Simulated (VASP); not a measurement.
# BAs (R3m) in VASP: settings compared

One crystal, BAs, is run at these levels: HSE06, r2SCAN; tasks: single point.

Everything below comes from runs of VASP 6.6.1. Logs are shortened: lines on timing, memory, paths and dates and some standing lists are left out, and cuts for length are marked.

## (1) The cell of the first run

Symmetry: R3m, No. 160, trigonal system. Conventional cell: a = 3.367 Å, b = 3.367 Å, c = 8.294 Å, α = 90.00°, β = 90.00°, γ = 120.00°. B (site symmetry 3m) is surrounded by 4 As at 2.06 to 2.07 Å. As (site symmetry 3m) has 4 B at 2.06 to 2.07 Å as nearest neighbours.

The cell was built by a generator and needn't be a form met in nature.

## (2) Single point, HSE06 (epitaxial_111 strain -0.5%)

POSCAR reads:

```
BAs
1.0
    0.0091190020      2.3897448280      2.3897448280
    2.3897448280      0.0091190020      2.3897448280
    2.3897448280      2.3897448280      0.0091190020
B As
1 1
Direct
    0.0001573258      0.0001573258      0.0001573258
    0.2498426742      0.2498426742      0.2498426742
```

INCAR.step1 reads:

```
SYSTEM = BAs
ALGO = Normal
EDIFF = 1E-5
ENCUT = 520
GGA = PE
ISIF = 2
ISMEAR = 0
LASPH = .TRUE.
LCHARG = .FALSE.
LREAL = .FALSE.
LWAVE = .TRUE.
NBANDS = 11
NELM = 100
PREC = Accurate
SIGMA = 0.01
```

INCAR.step2 reads:

```
SYSTEM = BAs
ALGO = Normal
EDIFF = 1E-6
ENCUT = 520
GGA = PE
HFSCREEN = 0.2079
ISIF = 2
ISMEAR = 0
ISTART = 1
LASPH = .TRUE.
LCHARG = .FALSE.
LHFCALC = .TRUE.
LREAL = .FALSE.
LWAVE = .FALSE.
NBANDS = 11
NELM = 100
PREC = Accurate
PRECFOCK = Normal
SIGMA = 0.01
```

KPOINTS reads:

```
k-points
0
G
  6 6 6
  0 0 0
```

Potentials or basis: VASP PAW PBE potentials, release 64 (B, As).

The run is started by

```console
$ cat potpaw_PBE.64/B/POTCAR potpaw_PBE.64/As/POTCAR > POTCAR
$ cp INCAR.step1 INCAR
$ mpirun -np 1 vasp_std > vasp.out
$ cp INCAR.step2 INCAR
$ mpirun -np 1 vasp_std > vasp.out
```

OUTCAR:

```text
SYSTEM = BAs
   EDIFF = 1E-6
   ENCUT = 520
   GGA = PE
   HFSCREEN = 0.2079
   ISIF = 2
   ISMEAR = 0
   ISTART = 1
   LASPH = .TRUE.
   LHFCALC = .TRUE.
   LREAL = .FALSE.
   NELM = 100
   PREC = Accurate
   PRECFOCK = Normal

 ion  position               nearest neighbor table
   1  0.000  0.000  0.000-   2 2.06   2 2.06   2 2.06   2 2.07
   2  0.250  0.250  0.250-   1 2.06   1 2.06   1 2.06   1 2.07

  LATTYP: Found a trigonal (rhomboedric) cell.
 ALAT       =     3.3796218490
 COS(alpha) =     0.5038122214

  Lattice vectors:

 A1 = (   0.0091190020,   2.3897448280,   2.3897448280)
 A2 = (   2.3897448280,   0.0091190020,   2.3897448280)
 A3 = (   2.3897448280,   2.3897448280,   0.0091190020)

Analysis of symmetry for initial positions (statically):
=====================================================================
 Subroutine PRICEL returns:
 Original cell was already a primitive cell.

 Routine SETGRP: Setting up the symmetry group for a
 trigonal (rhombohedral) supercell.

 Subroutine GETGRP returns: Found  6 space group operations
 (whereof  6 operations were pure point group operations)
 out of a pool of 12 trial point group operations.

The static configuration has the point symmetry C_3v.

Analysis of symmetry for dynamics (positions and initial velocities):
=====================================================================
 Subroutine PRICEL returns:
 Original cell was already a primitive cell.

 Routine SETGRP: Setting up the symmetry group for a
 trigonal (rhombohedral) supercell.

 Subroutine GETGRP returns: Found  6 space group operations
 (whereof  6 operations were pure point group operations)
 out of a pool of 12 trial point group operations.

The dynamic configuration has the point symmetry C_3v.

 Subroutine INISYM returns: Found  6 space group operations
 (whereof  6 operations are pure point group operations),
 and found     1 'primitive' translations

----------------------------------------------------------------------------------------

                                     Primitive cell

  volume of cell :      27.1389

  direct lattice vectors                    reciprocal lattice vectors
     0.009119002  2.389744828  2.389744828    -0.210428766  0.209628846  0.209628846
     2.389744828  0.009119002  2.389744828     0.209628846 -0.210428766  0.209628846
     2.389744828  2.389744828  0.009119002     0.209628846  0.209628846 -0.210428766

  length of vectors
     3.379621849  3.379621849  3.379621849     0.363550233  0.363550233  0.363550233

  position of ions in fractional coordinates (direct lattice)
     0.000157326  0.000157326  0.000157326
     0.249842674  0.249842674  0.249842674

  ion indices of the primitive-cell ions
   primitive index   ion index
                 1           1
                 2           2

----------------------------------------------------------------------------------------

 KPOINTS: k-points

Automatic generation of k-mesh.
 Grid dimensions read from file:
 generate k-points for:    6    6    6

 Generating k-lattice:

  Cartesian coordinates                     Fractional coordinates (reciprocal lattice)
    -0.035071461  0.034938141  0.034938141     0.166666667  0.000000000  0.000000000
     0.034938141 -0.035071461  0.034938141     0.000000000  0.166666667  0.000000000
     0.034938141  0.034938141 -0.035071461     0.000000000  0.000000000  0.166666667

  Length of vectors
     0.060591705  0.060591705  0.060591705

  Shift w.r.t. Gamma in fractional coordinates (k-lattice)
     0.000000000  0.000000000  0.000000000

 Subroutine IBZKPT returns following result:
 ===========================================

 Found     32 irreducible k-points:

 Following reciprocal coordinates:
            Coordinates               Weight
  0.000000  0.000000  0.000000      1.000000
  0.166667  0.000000  0.000000      6.000000
  0.333333 -0.000000 -0.000000      6.000000
  0.500000 -0.000000 -0.000000      3.000000
  0.166667  0.166667 -0.000000      6.000000
  0.333333  0.166667 -0.000000     12.000000
[... 16 lines left out ...]
  0.500000  0.500000  0.166667      6.000000
 -0.333333  0.500000  0.166667     12.000000
 [... further k-points ...]
   k-points           NKPTS =     32   k-points in BZ     NKDIM =    216   number of bands    NBANDS=     11
   number of dos      NEDOS =    301   number of ions     NIONS =      2
   total plane-waves  NPLWV =  21952
   dimension x,y,z NGX =    28 NGY =   28 NGZ =   28
   dimension x,y,z NGXF=    56 NGYF=   56 NGZF=   56
   ions per type =               1   1
   NGX,Y,Z   is equivalent  to a cutoff of  13.77, 13.77, 13.77 a.u.
   NGXF,Y,Z  is equivalent  to a cutoff of  27.55, 27.55, 27.55 a.u.
 SYSTEM =  BAs
   PREC   = accura    normal or accurate (medium, high low for compatibility)
   ISTART =      1    job   : 0-new  1-cont  2-samecut
   ICHARG =      0    charge: 1-file 2-atom 10-const
   ISPIN  =      1    spin polarized calculation?
[... 74 lines left out ...]
      3       5.7757      2.00000
      4       5.7757      2.00000
      5       9.8116      0.00000
      6       9.9120      0.00000
      7       9.9120      0.00000
      8      11.6992      0.00000
      9      16.4078      0.00000
     10      19.8284      0.00000
     11      19.8284      0.00000

 k-point     2 :       0.1667    0.0000    0.0000
  band No.  band energies     occupation
      1     -10.7298      2.00000
      2       2.5814      2.00000
      3       5.0086      2.00000
      4       5.0415      2.00000
      5       9.9579      0.00000
      6      10.7889      0.00000
      7      10.8655      0.00000
      8      13.6761      0.00000
      9      17.9229      0.00000
     10      18.0641      0.00000
     11      18.1161      0.00000

 k-point     3 :       0.3333   -0.0000   -0.0000
  band No.  band energies     occupation
      1      -9.3163      2.00000
      2      -1.6500      2.00000
      3       4.0869      2.00000
      4       4.1068      2.00000
      5       9.5027      0.00000
      6      11.4985      0.00000
      7      11.5535      0.00000
      8      15.7128      0.00000
      9      18.4457      0.00000
     10      18.8827      0.00000
     11      18.9936      0.00000

 k-point     4 :       0.5000   -0.0000   -0.0000
  band No.  band energies     occupation
      1      -8.0101      2.00000
      2      -3.9662      2.00000
      3       3.7452      2.00000
      4       3.7593      2.00000
      5       9.3216      0.00000
      6      11.4244      0.00000
      7      11.4749      0.00000
      8      15.7741      0.00000
      9      19.8789      0.00000
     10      21.6698      0.00000
     11      21.8236      0.00000

 k-point     5 :       0.1667    0.1667   -0.0000
  band No.  band energies     occupation
      1     -10.5622      2.00000
      2       3.3033      2.00000
      3       3.8925      2.00000
      4       3.9414      2.00000
      5       8.7667      0.00000
      6      12.3877      0.00000
      7      12.4400      0.00000
      8      12.5612      0.00000
      9      16.5378      0.00000
     10      18.7570      0.00000
     11      20.5312      0.00000
[... 211 lines left out ...]
 k-point    21 :      -0.3333    0.3333    0.1667
  band No.  band energies     occupation
      1      -6.9308      2.00000
      2      -3.1857      2.00000
      3      -0.1579      2.00000
      4       1.5394      2.00000
      5      10.9978      0.00000
      6      11.9764      0.00000
      7      14.4870      0.00000
      8      15.8492      0.00000
      9      17.2103      0.00000
     10      21.6692      0.00000
     11      23.6356      0.00000

 k-point    22 :      -0.1667    0.3333    0.1667
  band No.  band energies     occupation
      1      -8.0998      2.00000
      2      -1.7110      2.00000
      3       0.4438      2.00000
      4       2.2574      2.00000
      5      10.4028      0.00000
      6      11.8978      0.00000
      7      12.6134      0.00000
      8      16.1266      0.00000
      9      18.5962      0.00000
     10      20.7886      0.00000
     11      23.4385      0.00000

 k-point    23 :       0.5000    0.5000    0.1667
  band No.  band energies     occupation
      1      -7.1966      2.00000
      2      -2.7772      2.00000
      3       0.2674      2.00000
      4       1.7762      2.00000
      5       8.3355      0.00000
      6      10.4585      0.00000
      7      16.5832      0.00000
      8      16.7016      0.00000
      9      19.5283      0.00000
     10      22.6119      0.00000
     11      23.6545      0.00000

 k-point    24 :      -0.3333    0.5000    0.1667
  band No.  band energies     occupation
      1      -6.3752      2.00000
      2      -3.3973      2.00000
      3       0.1298      2.00000
      4       0.3437      2.00000
      5      10.3457      0.00000
      6      10.6587      0.00000
      7      15.6719      0.00000
      8      15.9470      0.00000
      9      19.6061      0.00000
     10      22.9538      0.00000
     11      23.0000      0.00000

 [... further k-points ...]

------------------------ aborting loop because EDIFF is reached ----------------------------------------

  FORCE on cell =-STRESS in cart. coord.  units (eV):
  Direction    XX          YY          ZZ          XY          YZ          ZX
  --------------------------------------------------------------------------------------
  -------------------------------------------------------------------------------------
  Total        0.0086344      0.0086344      0.0086344     -0.1041147     -0.1041147     -0.1041147
  in kB        0.5097448      0.5097448      0.5097448     -6.1465424     -6.1465424     -6.1465424
  external PRESSURE =       0.5097448 kB  Pullay stress =       0.0000000 kB

 VOLUME and BASIS-vectors are now :
 -----------------------------------------------------------------------------
  energy-cutoff  :      520.00
  volume of cell :       27.14
      direct lattice vectors                 reciprocal lattice vectors
     0.009119002  2.389744828  2.389744828    -0.210428766  0.209628846  0.209628846
     2.389744828  0.009119002  2.389744828     0.209628846 -0.210428766  0.209628846
     2.389744828  2.389744828  0.009119002     0.209628846  0.209628846 -0.210428766

 POSITION                                       TOTAL-FORCE (eV/Angst)
 -----------------------------------------------------------------------------------
      0.00075      0.00075      0.00075         0.001167      0.001167      0.001167
      1.19640      1.19640      1.19640        -0.001167     -0.001167     -0.001167
 -----------------------------------------------------------------------------------
    total drift:                               -0.000022     -0.000022     -0.000022

  FREE ENERGIE OF THE ION-ELECTRON SYSTEM (eV)
  ---------------------------------------------------
  free  energy   TOTEN  =       -13.2421351880 eV

  energy  without entropy=      -13.2421351880  energy(sigma->0) =      -13.24213519
```

Wall time 9.5 min (1 thread of AMD EPYC 9R45 (Zen 5), shared host); peak memory 0.24 GiB.

Results:

```
Free energy            : -13.2421 eV
Pressure               : 0.1 GPa
Band gap on the k mesh : 1.93 eV, indirect (least direct gap 4.04 eV)
```

Forces on the atoms (eV/Å):
```
B    0.001  0.001  0.001
As  -0.001 -0.001 -0.001
```

Stress tensor (GPa, compression positive):
```
 0.05 -0.61 -0.61
-0.61  0.05 -0.61
-0.61 -0.61  0.05
```

Levels at points of the mesh, in eV from the valence-band top:
| k point | band 1 | band 2 | band 3 | band 4 | band 5 | band 6 | band 7 | band 8 | band 9 |
| --- | --- | --- | --- | --- | --- | --- | --- | --- | --- |
| (0.00, 0.00, 0.00) | -17.01 | -0.04 | 0.00 | 0.00 | 4.04 | 4.14 | 4.14 | 5.92 | 10.63 |
| (0.50, 0.00, 0.00) | -13.79 | -9.74 | -2.03 | -2.02 | 3.55 | 5.65 | 5.70 | 10.00 | 14.10 |
| (0.50, 0.50, 0.00) | -12.29 | -9.52 | -4.53 | -4.46 | 2.04 | 2.15 | 12.96 | 12.97 | 14.47 |
| (0.50, 0.50, 0.50) | -13.85 | -9.75 | -1.97 | -1.97 | 3.65 | 5.72 | 5.72 | 10.05 | 14.08 |

Caveat: the PAW data sets were made with another functional, which shifts forces and pressure a little. A k mesh can miss the band edges.

## (3) Single point, HSE06 (epitaxial_xy strain +3.9%)

POSCAR reads:

```
BAs
1.0
    0.0000000000      2.4851504403      2.3488236356
    2.4851504403      0.0000000000      2.3488236356
    2.4851504403      2.4851504403      0.0000000000
B As
1 1
Direct
    0.0000000000      0.0000000000      0.0000000000
    0.2500000000      0.2500000000      0.2500000000
```

INCAR.step1 reads:

```
SYSTEM = BAs
PREC = Accurate
ENCUT = 520
EDIFF = 1E-5
ISMEAR = 0
SIGMA = 0.01
LREAL = .False.
LASPH = .True.
NELM = 100
ALGO = Normal
ISIF = 2
LWAVE = .True.
LCHARG = .False.
GGA = PE
NBANDS = 11
```

INCAR.step2 reads:

```
SYSTEM = BAs
PREC = Accurate
ENCUT = 520
EDIFF = 1E-6
ISMEAR = 0
SIGMA = 0.01
LREAL = .False.
LASPH = .True.
NELM = 100
ALGO = Normal
ISIF = 2
LWAVE = .False.
LCHARG = .False.
GGA = PE
LHFCALC = .True.
HFSCREEN = 0.2079
PRECFOCK = Normal
ISTART = 1
NBANDS = 11
```

KPOINTS reads:

```
regular mesh
0
Gamma
  6 6 6
  0 0 0
```

Potentials or basis: VASP PAW PBE potentials, release 64 (B, As).

The run is started by

```console
$ cat potpaw_PBE.64/B/POTCAR potpaw_PBE.64/As/POTCAR > POTCAR
$ cp INCAR.step1 INCAR
$ mpirun -np 1 vasp_std > vasp.out
$ cp INCAR.step2 INCAR
$ mpirun -np 1 vasp_std > vasp.out
```

Wall time 8.3 min (1 thread of AMD EPYC 9R45 (Zen 5), shared host); peak memory 0.24 GiB.

Results (log left out):

| Quantity | Value |
| --- | --- |
| Free energy | -13.1522 eV |
| Pressure | -8.6 GPa |
| Band gap on the k mesh | 1.17 eV, indirect (least direct gap 3.46 eV) |

Stress tensor (GPa, compression positive):
```
-12.24   0.00   0.00
  0.00 -12.24   0.00
  0.00   0.00  -1.26
```

Levels at points of the mesh, in eV from the valence-band top:
| k point | band 1 | band 2 | band 3 | band 4 | band 5 | band 6 | band 7 | band 8 |
| --- | --- | --- | --- | --- | --- | --- | --- | --- |
| (0.00, 0.00, 0.00) | -16.70 | -0.52 | -0.52 | 0.00 | 3.46 | 3.83 | 3.83 | 4.64 |
| (0.50, 0.00, 0.00) | -13.75 | -9.56 | -2.54 | -1.90 | 2.69 | 5.03 | 5.65 | 9.58 |
| (0.50, 0.50, 0.00) | -12.06 | -9.15 | -4.88 | -4.88 | 1.38 | 1.41 | 11.99 | 11.99 |
| (0.50, 0.00, 0.50) | -12.50 | -9.61 | -4.38 | -4.29 | 2.03 | 2.09 | 11.47 | 12.18 |

Caveat: the PAW data sets were made with another functional, which shifts forces and pressure a little. A k mesh can miss the band edges.

## (4) Single point, r2SCAN (hydrostatic strain -3.2%)

POSCAR reads:

```
BAs
1.0
    0.0000000000      2.3143710934      2.3143710934
    2.3143710934      0.0000000000      2.3143710934
    2.3143710934      2.3143710934      0.0000000000
B As
1 1
Direct
    0.0000000000      0.0000000000      0.0000000000
    0.2500000000      0.2500000000      0.2500000000
```

INCAR.step1 reads:

```
SYSTEM = BAs
PREC     = Accurate       ! precision mode
ENCUT    = 520            ! plane-wave cutoff, eV
ISMEAR   = 0              ! smearing method
SIGMA    = 0.01           ! smearing width, eV
LREAL    = .False.        ! projectors in reciprocal space
LASPH    = .True.         ! aspherical terms in the spheres
NELM     = 100            ! most SCF steps
NBANDS   = 11             ! bands
GGA      = PE             ! functional
ALGO     = Normal         ! electronic algorithm
EDIFF    = 1E-4           ! SCF threshold, eV
LWAVE    = .True.         ! write WAVECAR
LCHARG   = .False.        ! write CHGCAR
```

INCAR.step2 reads:

```
SYSTEM = BAs
PREC     = Accurate       ! precision mode
ENCUT    = 520            ! plane-wave cutoff, eV
EDIFF    = 1E-6           ! SCF threshold, eV
ISMEAR   = 0              ! smearing method
SIGMA    = 0.01           ! smearing width, eV
LREAL    = .False.        ! projectors in reciprocal space
LASPH    = .True.         ! aspherical terms in the spheres
NELM     = 100            ! most SCF steps
ALGO     = Normal         ! electronic algorithm
ISIF     = 2              ! what is computed and relaxed
LWAVE    = .False.        ! write WAVECAR
LCHARG   = .True.         ! write CHGCAR
METAGGA  = R2SCAN         ! meta-GGA
LMIXTAU  = .True.       
LELF     = .True.         ! ELF
LVHAR    = .True.       
NBANDS   = 11             ! bands
ISTART   = 1
```

KPOINTS reads:

```
regular mesh
0
Gamma
  10 10 10
  0 0 0
```

The run is started by

```console
$ cat potpaw_PBE.64/B/POTCAR potpaw_PBE.64/As/POTCAR > POTCAR
$ cp INCAR.step1 INCAR
$ mpirun -np 1 vasp_std > vasp.out
$ cp INCAR.step2 INCAR
$ mpirun -np 1 vasp_std > vasp.out
```

Run time: 26 s. Hardware: 1 thread of AMD EPYC 9R45 (Zen 5), shared host; peak memory 0.12 GiB.

It converged, with:

```
Free energy            : -22.1232 eV
Pressure               : 17.6 GPa
Band gap on the k mesh : 1.26 eV, indirect (least direct gap 3.56 eV)
```

Levels at points of the mesh, in eV from the valence-band top:
```
           k point  band 2  band 3  band 4  band 5  band 6  band 7
(0.00, 0.00, 0.00)    0.00    0.00    0.00    3.56    3.56    3.56
(0.50, 0.00, 0.00)  -10.00   -2.12   -2.12    3.57    5.15    5.15
(0.50, 0.50, 0.00)   -9.64   -4.74   -4.74    1.47    1.60   13.13
```

Caveat: so large a pressure means that the cell lies far from this level's equilibrium, or that cutoff or potentials fall short; the potentials were made for another functional, which shifts forces and pressure.

## (5) The runs side by side

```csv
level,cell,k mesh,exchange at q = 0,grid for exact exchange (PRECFOCK),screening parameter,gap on the mesh (eV),pressure (GPa)
HSE06,epitaxial_111 strain -0.5%,6 × 6 × 6,truncated,Normal,0.2079 1/A,1.93,0.1
HSE06,epitaxial_xy strain +3.9%,6 × 6 × 6,truncated,Normal,0.2079 1/A,1.17,-8.6
r2SCAN,hydrostatic strain -3.2%,10 × 10 × 10,-,-,-,1.26,17.6
```

Alike in all rows: task single point; potentials or basis VASP PAW PBE potentials, release 64 (B, As); no spin polarisation; cutoff (eV) 520; smearing gaussian 0.01 eV.

Caveats: the PAW data sets were made with another functional, which shifts forces and pressure a little (some runs); so large a pressure means that the cell lies far from this level's equilibrium, or that cutoff or potentials fall short (some runs); the potentials were made for another functional, which shifts forces and pressure (some runs).

Total energies depend on the potentials used, so only differences within one code and one set of settings carry meaning.
